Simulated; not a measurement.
# Ba2Tl5V3O12 (P1): notebook

The runs below take Ba2Tl5V3O12 through electron localisation function, atomic charges, single point, with PBE.

Everything below comes from runs of the program. Logs are shortened: lines on timing, memory, paths and dates and some standing lists are left out, and cuts for length are marked.

## (1) The crystal as given

The typed cell holds 22 atoms: a = 6.653 Å, b = 8.840 Å, c = 9.892 Å, α = 71.07°, β = 73.99°, γ = 70.69°.

The cell was built by a generator and needn't be a form met in nature.

## (2) Electron localisation function, PBE, collinear spin, ferromagnetic start

The input, input.yaml:

```yaml
crystal:
  lattice:
    - [6.65272, 0.04946, 0.02017]
    - [2.8607, 8.36464, 0.00384]
    - [2.68279, 2.46936, 9.19569]
  atoms:
    - { symbol: Ba, position: [0.80419, 0.04665, 0.02264] }
    - { symbol: Ba, position: [0.21205, 0.95157, 0.34012] }
    - { symbol: V, position: [0.7454, 0.70796, 0.33582], spin: 2.0 }
    - { symbol: V, position: [0.25963, 0.26599, 0.03225], spin: 2.0 }
    - { symbol: V, position: [0.04074, 0.07695, 0.66106], spin: 2.0 }
    - { symbol: Tl, position: [0.25636, 0.39847, 0.35003] }
    - { symbol: Tl, position: [0.58966, 0.34866, 0.60553] }
    - { symbol: Tl, position: [0.57327, 0.88069, 0.66842] }
    - { symbol: Tl, position: [0.74552, 0.49664, 0.11648] }
    - { symbol: Tl, position: [0.11891, 0.64206, 0.74303] }
    - { symbol: O, position: [0.28433, 0.09717, 0.54175] }
    - { symbol: O, position: [0.8535, 0.49575, 0.34386] }
    - { symbol: O, position: [0.40255, 0.20448, 0.17282] }
    - { symbol: O, position: [0.88414, 0.05377, 0.55967] }
    - { symbol: O, position: [0.14017, 0.47956, 0.98899] }
    - { symbol: O, position: [0.54627, 0.73631, 0.48712] }
    - { symbol: O, position: [0.90594, 0.24279, 0.73262] }
    - { symbol: O, position: [0.61543, 0.80058, 0.18857] }
    - { symbol: O, position: [0.05538, 0.16451, 0.10164] }
    - { symbol: O, position: [0.08209, 0.90404, 0.80708] }
    - { symbol: O, position: [0.44178, 0.20123, 0.89187] }
    - { symbol: O, position: [0.94269, 0.80417, 0.30862] }
hamiltonian:
  xc: pbe
  pseudopotentials: { kind: paw }
magnetization:
  spin_polarized: true
kpoints:
  mp_grid: { grid: [5, 4, 3] }
scf:
  occupations: { method: fermi_dirac, width: 0.05 }
output:
  forces: true
  stress: true
  eigenvalues: true
  write_density: true
  write_potential: true
  elf: true
  volumetric_format: npy
```

Potentials or basis: built-in PAW.

Started as:

```bash
$ dft run input.yaml --threads 8 --pin off --max-ram 20480MiB --backend cpu --events-out ev --progress --plain --runs-dir out
```

Output:

```text
Warning: RAYON_NUM_THREADS=8 ignored (pool sized by the plan → 8); use --threads N
Engine: dft, x86_64-unknown-linux-gnu
Pseudopotentials: kind: paw
Pseudopotential: Ba, paw, valence charge 10, recommended cutoff 420 eV (normal), Ba.paw
Pseudopotential: V, paw, valence charge 13, recommended cutoff 420 eV (normal), V.paw
Pseudopotential: Tl, paw, valence charge 13, recommended cutoff 420 eV (normal), Tl.paw
Pseudopotential: O, paw, valence charge 6, recommended cutoff 420 eV (normal), O.paw
Functional definition: PBE
  parameter kappa = 0.804
  parameter beta = 0.06672455060314922
  exchange = pbe_x(kappa = kappa, mu = beta*pi^2/3)
  correlation = pbe_c(beta = beta)
Crystal: 22 atoms, lattice volume = 510.044 Å³
Basis set: ecut = 420 eV, 9957 PW (Γ), exchange–correlation on 90×120×144 points (8 copies of the dense FFT grid, shifted against one another)
Bands: 123, of which v1, the nominal top of the filled ones, is band 98 counted from 1 (97 counted from 0)
Symmetry: 1 space group operations
Space group: P1 (ITA 1), of the structure as read, at distance tolerance 8.0e-5 Å
Magnetic group: BNS 1.1 (UNI 1), of the structure as read, at distance tolerance 8.0e-5 Å
k-points: 31 of 60 (time reversal used)
Non-local potential: Ba, projectors of the file, l = 0: 3, l = 1: 2, l = 2: 2, l = 3: 2
Non-local potential: V, projectors of the file, l = 0: 3, l = 1: 2, l = 2: 3, l = 3: 1
Non-local potential: Tl, projectors of the file, l = 0: 2, l = 1: 2, l = 2: 2, l = 3: 1
Non-local potential: O, projectors of the file, l = 0: 2, l = 1: 2, l = 2: 1
PAW form: soft (Blöchl's): semilocal exchange-correlation on the pseudo side does not see the compensation charge
PAW one-centre angular grid: Ba, 194 points (default); XC on 64 Gauss nodes
PAW one-centre angular grid: V, 590 points (default); XC on 64 Gauss nodes
PAW one-centre angular grid: Tl, 590 points (default); XC on 64 Gauss nodes
PAW one-centre angular grid: O, 110 points (default); XC on 64 Gauss nodes
[... 26 lines left out ...]
SCF converged after 16 iterations
Magnetization: 0.0000 μB (98.0000 up, 98.0000 down)
Absolute magnetization: 0.0000 μB (∫|ρ↑−ρ↓|, with the PAW one-centre terms)
Spin contamination: 0.0000 ħ² per cell (⟨S²⟩ above its minimum at these occupations)
Per-site moments (μB) at R_I (Å): [(9.174072641685825e-9, 1.0826993435990346), (1.0944726200344145e-8, 1.1008450027020464), (1.7288100753086053e-6, 0.7040921507293033), (1.716561686598294e-6, 0.6967705963619749), (1.6577946092184463e-6, 0.7034710413820764), (-4.20752425389904e-10, 1.0483390054533286), (-2.744040362039591e-9, 1.0335684942096557), (9.388874435992686e-10, 1.032778506801158), (1.3579224470635832e-9, 1.0477623092635233), (5.862338369261373e-9, 0.9927183038231563), (-5.911332579598523e-7, 0.7204735535114475), (-6.274617186321814e-7, 0.724585893503469), (-6.189511559683329e-7, 0.7180923170806168), (-6.020224157996996e-7, 0.7126141596626483), (-5.968606547455928e-7, 0.720482666763476), (-6.457121744003369e-7, 0.7130152147464567), (-6.363636395226443e-7, 0.7034710413820764), (-6.619281904183329e-7, 0.7136262787756399), (-6.441911205055002e-7, 0.7161923844968247), (-6.009932053496583e-7, 0.7153658655060826), (-6.663402187419261e-7, 0.6967705963619749), (-6.981273827000897e-7, 0.7040921507293033)]
Free energy (F): -84681.899893 eV
Harris-Foulkes:  -84681.899893 eV  (|F-HF|=9.39e-9)
Internal energy: -84681.899893 eV  (E = F + TS)
E sigma→0 (E₀):  -84681.899893 eV
Fermi energy:    5.275738 eV
--- Per-component energies (eV) ---
  E_band       = -1564.216194
  E_kinetic    = 5097.989811
  E_local      = -19900.655676  (includes V_loc(G=0)·N_el)
  E_nonlocal   = 2126.514755
  E_hartree    = 8073.187026
  E_xc         = -2767.214788
  E_vxc        = -2605.578547  (∫ρ·V_xc dr)
  E_paw        = -66488.730542  (= ΣΔE_a)
  E_vpaw       = -2428.880477  (= ΣTr[D̂ρ^β])
  E_aug_tail   = 0.029904  (compensation charges beyond the density's cutoff)
  E_ewald      = -10823.020383
  E_smearing   = -0.000000  (= −TS)
  E_closure    = -0.000000  (closes the sum)
  Σ components = -84681.899893   (vs F -84681.899893, Δ=0.00e0)
--- Forces (eV/Å), atoms counted from 1 ---
  atom   1  Ba    -0.00332147    -0.00004231     0.00893893
  atom   2  Ba    -0.00125571    -0.00055170     0.00202294
  atom   3  V      0.00622360    -0.00090945    -0.00395581
  atom   4  V     -0.00585124     0.00444786     0.00756089
  atom   5  V      0.00076697    -0.00054368    -0.00867276
  atom   6  Tl     0.00164138     0.00319779    -0.00112301
[... 14 lines left out ...]
  atom  21  O      0.00118190    -0.00090684    -0.00001003
  atom  22  O     -0.00124403    -0.00080029     0.00072306
  max |Σ_I F_I| component: 4.03e-5 eV/Å
--- Stress (GPa, compression-positive) ---
        0.010509       0.005519       0.006287
        0.005519       0.010110      -0.004701
        0.006287      -0.004701       0.001967
  P = ⅓ Tr σ = 0.0075 GPa (0.075 kbar)
--- Band table (eV; the first three rows and the last of 62) ---
  k-point 0 ↑: bands = ["-59.7379", "-59.7375", "-59.7216", "-33.7296", "-33.7105", "-33.7095", "-33.7083", "-33.6956", "-33.6806", "-33.6687", "-33.6633", "-33.6447", "-21.3587", "-21.3108", "-12.6837", "-12.6360", "-12.6130", "-12.3097", "-12.2745", "-12.2294", "-12.2084", "-12.2008", "-12.1245", "-12.1215", "-11.9991", "-11.9444", "-6.6868", "-6.5546", "-6.5312", "-6.5005", "-6.4409", "-6.3866", "-5.9082", "-5.8814", "-5.8692", "-5.7583", "-5.7488", "-5.6935", "-5.6383", "-5.6258", "-5.5914", "-5.5845", "-5.5748", "-5.5524", "-5.5435", "-5.5353", "-5.5217", "-5.5179", "-5.4958", "-5.4852", "-5.4764", "-5.4569", "-5.4136", "-5.3921", "-5.3716", "-5.3453", "-5.3228", "-1.1751", "-0.8754", "-0.7827", "-0.4316", "-0.2725", "0.7572", "0.8159", "0.8500", "0.9061", "0.9195", "0.9549", "1.0302", "1.0488", "1.0854", "1.1340", "1.1859", "1.2731", "1.4561", "1.5778", "1.6866", "1.8016", "1.8204", "1.8645", "2.0404", "2.0641", "2.0787", "2.2090", "2.2914", "2.4539", "2.5702", "2.7019", "2.8383", "2.8528", "2.9792", "3.0070", "3.0530", "3.1141", "3.1980", "3.2467", "3.5039", "3.8429", "6.9700", "7.2485", "7.2907", "7.4028", "7.4530", "7.5089", "7.5855", "7.7070", "7.9376", "8.0835", "8.2167", "8.3946", "8.4220", "8.5811", "8.6196", "8.7431", "8.8866", "8.8957", "8.9710", "9.0644", "9.1495", "9.2864", "9.4888", "9.7608", "9.9457"]
  k-point 1 ↑: bands = ["-59.7379", "-59.7375", "-59.7216", "-33.7296", "-33.7105", "-33.7095", "-33.7083", "-33.6956", "-33.6806", "-33.6687", "-33.6633", "-33.6447", "-21.3583", "-21.3111", "-12.6832", "-12.6371", "-12.6101", "-12.3065", "-12.2761", "-12.2459", "-12.2062", "-12.1943", "-12.1331", "-12.1094", "-11.9982", "-11.9450", "-6.6855", "-6.5516", "-6.5341", "-6.5023", "-6.4412", "-6.3861", "-5.9081", "-5.8813", "-5.8697", "-5.7586", "-5.7483", "-5.6922", "-5.6381", "-5.6266", "-5.5900", "-5.5837", "-5.5739", "-5.5540", "-5.5440", "-5.5357", "-5.5233", "-5.5169", "-5.4962", "-5.4833", "-5.4777", "-5.4556", "-5.4139", "-5.3941", "-5.3717", "-5.3453", "-5.3225", "-1.1699", "-0.9261", "-0.7213", "-0.4768", "-0.2249", "0.7600", "0.7847", "0.8231", "0.9058", "0.9162", "0.9674", "1.0084", "1.0579", "1.0681", "1.1288", "1.2798", "1.3262", "1.4745", "1.5756", "1.6222", "1.7332", "1.7943", "1.8818", "1.9665", "2.0712", "2.1306", "2.1978", "2.2668", "2.5272", "2.5495", "2.7189", "2.7977", "2.8711", "2.9875", "3.0323", "3.0794", "3.1252", "3.2163", "3.3345", "3.4818", "3.7297", "6.9578", "7.2075", "7.2976", "7.4124", "7.4534", "7.4735", "7.5904", "7.7564", "7.9150", "8.0768", "8.2273", "8.3278", "8.4882", "8.5785", "8.6875", "8.7661", "8.8612", "8.9616", "9.0042", "9.0626", "9.0978", "9.2835", "9.3865", "9.6261", "9.9445"]
  k-point 2 ↑: bands = ["-59.7379", "-59.7375", "-59.7216", "-33.7296", "-33.7105", "-33.7095", "-33.7083", "-33.6956", "-33.6806", "-33.6687", "-33.6633", "-33.6447", "-21.3587", "-21.3108", "-12.6872", "-12.6510", "-12.5939", "-12.3074", "-12.2701", "-12.2393", "-12.2079", "-12.1993", "-12.1250", "-12.1201", "-11.9989", "-11.9448", "-6.6868", "-6.5544", "-6.5314", "-6.4999", "-6.4414", "-6.3872", "-5.9086", "-5.8818", "-5.8688", "-5.7584", "-5.7489", "-5.6938", "-5.6378", "-5.6246", "-5.5909", "-5.5834", "-5.5754", "-5.5528", "-5.5422", "-5.5352", "-5.5232", "-5.5179", "-5.4965", "-5.4853", "-5.4791", "-5.4553", "-5.4139", "-5.3916", "-5.3711", "-5.3452", "-5.3229", "-1.1813", "-0.8624", "-0.7882", "-0.5143", "-0.1417", "0.7230", "0.7788", "0.8408", "0.8705", "0.9088", "0.9492", "1.0121", "1.0811", "1.1408", "1.1656", "1.2112", "1.2523", "1.4624", "1.5544", "1.7175", "1.7575", "1.8111", "1.9185", "2.0015", "2.0693", "2.1001", "2.2183", "2.3220", "2.4333", "2.5736", "2.6328", "2.7408", "2.9274", "2.9812", "3.0246", "3.0686", "3.1037", "3.2074", "3.2554", "3.5110", "3.8299", "6.8935", "7.2310", "7.3342", "7.3657", "7.4134", "7.4860", "7.5341", "7.7070", "8.0055", "8.1203", "8.2538", "8.3175", "8.4667", "8.5410", "8.6799", "8.7938", "8.8479", "8.9119", "8.9949", "9.0548", "9.1362", "9.3143", "9.4824", "9.7765", "9.9553"]
  k-point 30 ↓: bands = ["-59.7379", "-59.7374", "-59.7216", "-33.7296", "-33.7105", "-33.7095", "-33.7083", "-33.6956", "-33.6806", "-33.6687", "-33.6633", "-33.6447", "-21.3531", "-21.3158", "-12.6772", "-12.6674", "-12.6230", "-12.2904", "-12.2712", "-12.2515", "-12.2289", "-12.1955", "-12.1308", "-12.1045", "-11.9755", "-11.9234", "-6.6376", "-6.5919", "-6.5378", "-6.4941", "-6.4356", "-6.4128", "-5.9107", "-5.8865", "-5.8690", "-5.7563", "-5.7501", "-5.6705", "-5.6433", "-5.6226", "-5.6034", "-5.5878", "-5.5752", "-5.5548", "-5.5394", "-5.5299", "-5.5222", "-5.5127", "-5.4941", "-5.4855", "-5.4827", "-5.4596", "-5.4162", "-5.3941", "-5.3696", "-5.3426", "-5.3276", "-1.1660", "-0.9526", "-0.7747", "-0.5482", "-0.2259", "0.6863", "0.7354", "0.7957", "0.8593", "0.9327", "0.9943", "1.0208", "1.0370", "1.1543", "1.1612", "1.3564", "1.4570", "1.5273", "1.5803", "1.6897", "1.7336", "1.8394", "1.8977", "1.9993", "2.0970", "2.1642", "2.2261", "2.3026", "2.4531", "2.5611", "2.7364", "2.7851", "2.8700", "2.9478", "2.9859", "3.0316", "3.1097", "3.2192", "3.3265", "3.4441", "3.6981", "6.8744", "7.1437", "7.2649", "7.3216", "7.3954", "7.4402", "7.5817", "7.7314", "7.8545", "7.9660", "8.1838", "8.4239", "8.5272", "8.6754", "8.7519", "8.7968", "8.8446", "8.9347", "9.0333", "9.0880", "9.1465", "9.2884", "9.5215", "9.6105", "9.8155"]
```

Run time: 65 s. Hardware: 8 threads of Intel Xeon 6975P-C (Granite Rapids), shared host; peak memory 4.4 GiB.

What came out:

| Quantity | Value |
| --- | --- |
| Free energy | -84681.8999 eV |
| Pressure | 0.0 GPa |
| Largest force | 0.011 eV/Å |
| Band gap on the k mesh | 2.90 eV, indirect (least direct gap 3.01 eV) |
| Net moment | 0.00 μB per cell |
| Absolute moment | 0.00 μB per cell |

Forces in eV/Å, atoms in the order of the input:
```
Ba  -0.003  0.000  0.009
Ba  -0.001 -0.001  0.002
V    0.006 -0.001 -0.004
V   -0.006  0.004  0.008
V    0.001 -0.001 -0.009
Tl   0.002  0.003 -0.001
Tl  -0.001  0.001 -0.003
Tl  -0.001 -0.002 -0.004
Tl  -0.003  0.002  0.001
Tl  -0.001 -0.003  0.000
O   -0.005  0.000  0.006
O    0.000 -0.001  0.002
O    0.002 -0.001 -0.009
O    0.004  0.002  0.004
O    0.003 -0.005  0.000
O    0.002 -0.001  0.002
O    0.001 -0.001  0.000
O   -0.001  0.002 -0.004
O    0.002  0.002 -0.004
O    0.001  0.001  0.003
O    0.001 -0.001  0.000
O   -0.001 -0.001  0.001
```

Caveat: odd divisions of the mesh miss points on the zone boundary, where band edges often lie, so the gap on the mesh can be too wide; spin-orbit coupling is left out, which as a rule narrows the gap of such compounds by several tenths of an eV; the starting moments weren't kept.

## (3) Atomic charges, PBE, collinear spin, ferromagnetic start

Changes to input.yaml since step 2:

```diff
@@ -41,5 +41,3 @@
   eigenvalues: true
-  write_density: true
-  write_potential: true
-  elf: true
-  volumetric_format: npy
+  bader: true
+  populations: true
```

Potentials or basis: built-in PAW.

Started as:

```bash
$ dft run input.yaml --threads 8 --pin off --max-ram 20480MiB --backend cpu --events-out ev --progress --plain --runs-dir out
```

Wall time 84 s (8 threads of Intel Xeon 6975P-C (Granite Rapids), shared host); peak memory 4.4 GiB.

The run converged. Its results:

```yaml
Free_energy: -84681.8999 eV
Pressure: 0.0 GPa
Largest_force: 0.011 eV/Å
Band_gap_on_the_k_mesh: 2.90 eV, indirect (least direct gap 3.01 eV)
Net_moment: 0.00 μB per cell
Absolute_moment: 0.00 μB per cell
Bader_charges: Ba +1.62, +1.60; V +2.11, +2.09; Tl +0.72, +0.74, +0.73, +0.70, +0.69; O -1.10, -1.08, -1.12, -1.09, -1.04, -1.14, -1.05, -1.11 e
```

Forces in eV/Å, atoms in the order of the input:
```
Ba  -0.003  0.000  0.009
Ba  -0.001 -0.001  0.002
V    0.006 -0.001 -0.004
V   -0.006  0.004  0.008
V    0.001 -0.001 -0.009
Tl   0.002  0.003 -0.001
Tl  -0.001  0.001 -0.003
Tl  -0.001 -0.002 -0.004
Tl  -0.003  0.002  0.001
Tl  -0.001 -0.003  0.000
O   -0.005  0.000  0.006
O    0.000 -0.001  0.002
O    0.002 -0.001 -0.009
O    0.004  0.002  0.004
O    0.003 -0.005  0.000
O    0.002 -0.001  0.002
O    0.001 -0.001  0.000
O   -0.001  0.002 -0.004
O    0.002  0.002 -0.004
O    0.001  0.001  0.003
O    0.001 -0.001  0.000
O   -0.001 -0.001  0.001
```

Levels at points of the mesh, in eV from the valence-band top:
Spin up:
```tsv
k point	band 96	band 97	band 98	band 99	band 100	band 101
(0.00, 0.00, 0.00)	-0.60	-0.34	0.00	3.13	3.41	3.45
(0.00, -0.50, 0.00)	-0.60	-0.32	-0.02	2.99	3.34	3.45
```
Spin down:
| k point | band 95 | band 96 | band 97 | band 98 | band 99 | band 100 | band 101 | band 102 |
| --- | --- | --- | --- | --- | --- | --- | --- | --- |
| (0.00, 0.00, 0.00) | -0.64 | -0.60 | -0.34 | 0.00 | 3.13 | 3.41 | 3.45 | 3.56 |
| (0.00, -0.50, 0.00) | -0.64 | -0.60 | -0.32 | -0.02 | 2.99 | 3.34 | 3.45 | 3.53 |

Caveat: odd divisions of the mesh miss points on the zone boundary, where band edges often lie, so the gap on the mesh can be too wide; spin-orbit coupling is left out, which as a rule narrows the gap of such compounds by several tenths of an eV; the starting moments weren't kept.

## (4) Single point, PBE, collinear spin, ferromagnetic start

Changes to input.yaml since step 3:

```diff
@@ -30,3 +30,3 @@
   xc: pbe
-  pseudopotentials: { kind: paw }
+  pseudopotentials: { kind: paw, level: accurate }
 magnetization:
@@ -41,3 +41 @@
   eigenvalues: true
-  bader: true
-  populations: true
```

Potentials or basis: built-in PAW earlier set.

Started as:

```bash
$ dft run input.yaml --threads 8 --pin off --max-ram 20480MiB --backend cpu --events-out ev --progress --plain --runs-dir out
```

It took 8.3 min on 8 threads of AMD EPYC 7R43 (Zen 3), shared host; peak memory 15 GiB.

Results (log left out):

* Free energy: -100187.5410 eV
* Pressure: 0.0 GPa
* Largest force: 0.010 eV/Å
* Band gap on the k mesh: 2.90 eV, indirect (least direct gap 3.02 eV)
* Net moment: 0.00 μB per cell
* Absolute moment: 0.00 μB per cell

Forces in eV/Å, atoms in the order of the input:
```
Ba  -0.003  0.000  0.009
Ba  -0.001  0.000  0.002
V    0.005 -0.001 -0.004
V   -0.005  0.003  0.007
V    0.001  0.000 -0.009
Tl   0.003  0.005  0.000
Tl  -0.004  0.002 -0.005
Tl   0.001 -0.003  0.000
Tl  -0.007  0.001 -0.001
Tl  -0.002 -0.004 -0.005
O   -0.004  0.001  0.003
O   -0.001 -0.003  0.005
O    0.006 -0.002 -0.006
O    0.001  0.001  0.001
O    0.006 -0.003  0.002
O   -0.002  0.000  0.004
O    0.003  0.002  0.003
O   -0.003  0.003 -0.007
O   -0.003  0.000 -0.003
O    0.003  0.000  0.008
O    0.003 -0.003 -0.003
O    0.004  0.001  0.000
```

Levels at points of the mesh, in eV from the valence-band top:
Spin up:
```
            k point  band 114  band 115  band 116  band 117  band 118  band 119  band 120  band 121  band 122  band 123
 (0.00, 0.00, 0.00)     -0.73     -0.64     -0.59     -0.34      0.00      3.13      3.41      3.45      3.56      3.61
(0.00, -0.50, 0.00)     -0.71     -0.64     -0.60     -0.32     -0.02      3.00      3.34      3.46      3.53      3.55
```
Spin down:
| k point | band 116 | band 117 | band 118 | band 119 | band 120 | band 121 |
| --- | --- | --- | --- | --- | --- | --- |
| (0.00, 0.00, 0.00) | -0.59 | -0.34 | 0.00 | 3.13 | 3.41 | 3.45 |
| (0.00, -0.50, 0.00) | -0.60 | -0.32 | -0.02 | 3.00 | 3.34 | 3.46 |

Caveat: odd divisions of the mesh miss points on the zone boundary, where band edges often lie, so the gap on the mesh can be too wide; spin-orbit coupling is left out, which as a rule narrows the gap of such compounds by several tenths of an eV; the starting moments weren't kept. A k mesh can miss the band edges.

## (5) The runs side by side

```csv
task,potentials or basis,cutoff (eV),gap on the mesh (eV),pressure (GPa),moment (μB),largest force (eV/Å)
electron localisation function,built-in PAW,420,2.90,0.0,0.00,0.01
atomic charges,built-in PAW,420,2.90,0.0,0.00,0.01
single point,built-in PAW earlier set,930,2.90,0.0,0.00,0.01
```

Alike in all rows: level PBE; spin collinear, ferromagnetic start; cell as given; k mesh 5 × 4 × 3; smearing fermi-dirac 0.05 eV.

Caveats: odd divisions of the mesh miss points on the zone boundary, where band edges often lie, so the gap on the mesh can be too wide; spin-orbit coupling is left out, which as a rule narrows the gap of such compounds by several tenths of an eV; the starting moments weren't kept.

Total energies depend on the potentials used, so only differences within one code and one set of settings carry meaning.
